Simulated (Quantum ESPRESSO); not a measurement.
A run of Quantum ESPRESSO 7.5:

pw.in

```
&CONTROL
  calculation = 'scf'
  prefix = 'pwscf'
  outdir = './tmp'
  pseudo_dir = './pseudo'
  tprnfor = .true.
  disk_io = 'nowf'
/
&SYSTEM
  ibrav = 0
  nat = 4
  ntyp = 3
  ecutwfc = 84
  nbnd = 41
  occupations = 'smearing'
  smearing = 'gaussian'
  degauss = 0.00367493
  nspin = 2
  starting_magnetization(1) = 0.1667
  starting_magnetization(2) = -0.1667
  starting_magnetization(3) = 0
  nosym = .true.
  starting_ns_eigenvalue(1,1,1) = 0
  starting_ns_eigenvalue(2,1,1) = 0
  starting_ns_eigenvalue(3,1,1) = 0
  starting_ns_eigenvalue(4,1,1) = 1
  starting_ns_eigenvalue(5,1,1) = 1
  starting_ns_eigenvalue(1,2,1) = 0
  starting_ns_eigenvalue(2,2,1) = 0
  starting_ns_eigenvalue(3,2,1) = 0
  starting_ns_eigenvalue(4,2,1) = 0
  starting_ns_eigenvalue(5,2,1) = 0
  starting_ns_eigenvalue(1,1,2) = 0
  starting_ns_eigenvalue(2,1,2) = 0
  starting_ns_eigenvalue(3,1,2) = 0
  starting_ns_eigenvalue(4,1,2) = 0
  starting_ns_eigenvalue(5,1,2) = 0
  starting_ns_eigenvalue(1,2,2) = 0
  starting_ns_eigenvalue(2,2,2) = 0
  starting_ns_eigenvalue(3,2,2) = 0
  starting_ns_eigenvalue(4,2,2) = 1
  starting_ns_eigenvalue(5,2,2) = 1
/
&ELECTRONS
  conv_thr = 1d-06
  electron_maxstep = 100
  mixing_beta = 0.7
  mixing_ndim = 20
/
ATOMIC_SPECIES
Ti1   47.8670 Ti.upf
Ti2   47.8670 Ti.upf
Te   127.6000 Te.upf
CELL_PARAMETERS angstrom
   4.5172541600    0.0000000000    0.0000000000
   0.0000000000    4.5172541600    0.0000000000
   0.0000000000    0.0000000000    6.6141228000
ATOMIC_POSITIONS crystal
Ti1    0.0000000000    0.0000000000    0.0000000000
Ti2    0.5000000000    0.5000000000    0.0000000000
Te     0.5000000000    0.0000000000    0.2670000000
Te     0.0000000000    0.5000000000    0.7330000000
K_POINTS automatic
2 2 2 0 0 0
HUBBARD {ortho-atomic}
U Ti1-3d 4.0
U Ti2-3d 4.0
```

Potentials or basis: PseudoDojo 0.4.1 SR PBE standard.

The run is started by

```sh
$ OMP_NUM_THREADS=1 mpirun -n 2 pw.x -in pw.in > pw.out
```

Hardware: 2 MPI ranks on Arm Neoverse V1, with other jobs on the host.

Task: Estimate the wall time of this run.

Result: Run time: 70 s on 2 MPI ranks on Arm Neoverse V1, with other jobs on the host, peak memory 0.44 GiB a rank. Counts: scf iterations 9, k pools 1, bands 41, k points 8, g dense 94661.
